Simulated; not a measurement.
TbP, relaxed from a CsCl-type start to space group P4/mmm (read at 0.02 Å)

Level of theory: DFT, PBE, scalar-relativistic, collinear spin; plane waves to 420 eV with PAW datasets, 10×10×5 k-mesh, Gaussian smearing of 0.05 eV. The datasets are the program's generated set soft_2.

```xyz
4
Lattice="3.5005 0.0000 0.0000 0.0000 3.4558 3.4558 0.0000 0.0000 6.9117" Properties=species:S:1:pos:R:3 pbc="T T T"
Tb    0.0000    0.0000    0.0000
P     1.7503    1.7279    1.7279
Tb    0.0000    0.0000    3.4558
P     1.7503    1.7279    5.1838
```

The start was a prototype's sites filled with these elements. The Crystallography Open Database lists the compound in space group Fm-3m (rock salt), so this is a trial structure.

Magnetic state: antiferromagnetic, site spin moments Tb 5.82, -5.82 μB.

The pressure at this geometry is -0.1 GPa.

**Question.** Which orbitals carry the states at the Fermi level, and how many states are there?

**Answer.** Within 0.1 eV of it: Tb 4f 88 % (shares among the projected shells). The density of states at the Fermi level is about 13 states/eV per cell, averaged over 0.3 eV.

Density of states (tetrahedra, averaged over 0.4 eV; states/eV per cell of 4 atoms; energy in eV from the Fermi level):

```tsv
E (eV)	DOS
-5.25	0.1
-4.85	0.5
-4.45	5.3
-4.05	22.7
-3.65	13.1
-3.25	3.7
-2.85	2.3
-2.45	2.8
-2.05	2.2
-1.65	2.4
-1.25	2.3
-0.85	3.8
-0.45	3.3
-0.05	10.1
0.35	13.0
0.75	15.1
1.15	3.8
1.55	1.8
1.95	1.2
2.35	1.4
2.75	4.0
3.15	4.1
3.55	3.1
3.95	2.8
4.35	3.6
4.75	2.8
5.15	2.8
5.55	3.4
5.95	3.7
```

Formal charges Tb³⁺, P³⁻ leave Tb³⁺ with an open 4f⁸ shell. Nothing in this functional splits the part-filled shell enough, so f states lie at the Fermi level.

Hund's first rule gives Tb³⁺ with 8 f electrons 6 unpaired spins, a spin moment of 6 μB; the run has 5.82 μB on Tb (atomic spheres) and 8.32 f electrons on orthogonalised orbitals. The moment is close to the ion's, so the f band is nearly fully polarised, though its occupations are fractional. Without spin–orbit coupling the orbital moment, which adds to the spin in such a shell (free ion: L = 3 beside 2S = 6), is missing, so this isn't the moment that neutrons would see.

Semilocal functionals without a Hubbard U often give a metal, as here, for f-electron compounds that are insulators. Scalar-relativistic only: spin–orbit splittings of the heavy atoms' levels are missing. The run wasn't fully tested for a lower electronic state. Site moments are of spin, integrated over atomic spheres.

The open shells may stand above their lowest state, and forces and pressures are less sure for it.

The PBE single point behind this (4 atoms in its input) took 2.2 min on 2 threads of Arm Neoverse V2, with a peak memory of 1.9 GiB. The command was `dft run input.yaml --threads 2 --pin off --max-ram 2662MiB --backend cpu --events-out ev --progress --plain --runs-dir out`. The host was shared, so the time is rough. The program was a development build.
